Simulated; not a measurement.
Elements on the sites of an ideal bcc lattice, at a guessed lattice constant:

```xyz
16
Lattice="6.8908 0.0000 0.0000 0.0000 6.8908 0.0000 0.0000 0.0000 6.8908" Properties=species:S:1:pos:R:3 pbc="T T T"
Zn    3.4454    0.0000    0.0000
Zn    0.0000    3.4454    0.0000
Zn    3.4454    3.4454    0.0000
Zn    1.7227    1.7227    5.1681
Zn    5.1681    5.1681    5.1681
Ru    3.4454    0.0000    3.4454
Ru    3.4454    3.4454    3.4454
Ru    5.1681    5.1681    1.7227
Ru    5.1681    1.7227    5.1681
Sn    0.0000    0.0000    0.0000
Sn    0.0000    0.0000    3.4454
Sn    1.7227    1.7227    1.7227
Sn    5.1681    1.7227    1.7227
Sn    0.0000    3.4454    3.4454
Sn    1.7227    5.1681    1.7227
Sn    1.7227    5.1681    5.1681
```

Cell and atoms were relaxed without symmetry on coarser meshes and computed once more. Theory: DFT PBEsol, scalar-relativistic, plane waves, PAW.

Settings: cutoff 420 eV, Γ-centred mesh 5×5×5 on the computed 16-atom cell, Gaussian smearing of 0.10 eV; no spin polarisation.

The relaxation ran on 2×2×2 (shifted) and then 3×3×3 k points with a smearing of 0.1 eV, from sites shaken by 0.02 Å.

Task: What does the relaxation give?

Result: A volume of 19.06 Å³/atom and no gap on the mesh. It lies 0.03 eV/atom above the elements' standard states (static lattices, no corrections for gases). The atoms leave their sites by 0.86 Å (root mean square) and 1.69 Å at most, and the cell stretches by up to 12.3 % at fixed volume, so the lattice hasn't survived.

```yaml
crystal:
  lattice:
    - [7.08598, 0.71102, -0.07742]
    - [0.70849, 6.47799, 0.05766]
    - [-0.07584, 0.05850, 6.71743]
  atoms:
    - { symbol: Zn, position: [0.60920, 0.01803, 0.96037] }
    - { symbol: Zn, position: [0.04923, 0.48429, 0.00533] }
    - { symbol: Zn, position: [0.43730, 0.35119, 0.81663] }
    - { symbol: Zn, position: [0.17053, 0.16817, 0.73641] }
    - { symbol: Zn, position: [0.66169, 0.66843, 0.83044] }
    - { symbol: Ru, position: [0.49330, 0.01086, 0.59701] }
    - { symbol: Ru, position: [0.55238, 0.50484, 0.49880] }
    - { symbol: Ru, position: [0.76833, 0.75287, 0.22056] }
    - { symbol: Ru, position: [0.82284, 0.27387, 0.81156] }
    - { symbol: Sn, position: [0.01666, 0.94260, 0.04753] }
    - { symbol: Sn, position: [0.83783, 0.04239, 0.48735] }
    - { symbol: Sn, position: [0.29617, 0.30980, 0.33171] }
    - { symbol: Sn, position: [0.69934, 0.37872, 0.16170] }
    - { symbol: Sn, position: [0.93730, 0.52637, 0.53110] }
    - { symbol: Sn, position: [0.39272, 0.83639, 0.25884] }
    - { symbol: Sn, position: [0.25505, 0.73929, 0.69272] }
```

The final mesh leaves forces up to 0.11 eV/Å and stresses up to 0.1 GPa: the relaxation ran on a coarser mesh, so the cell's shape, its bonds and its energy belong partly to that mesh.

Cost: 2 runs of about 8.6 core-minutes in all (earlier runs that led there not counted), on AMD EPYC 9R45 (Zen 5) (shared hosts).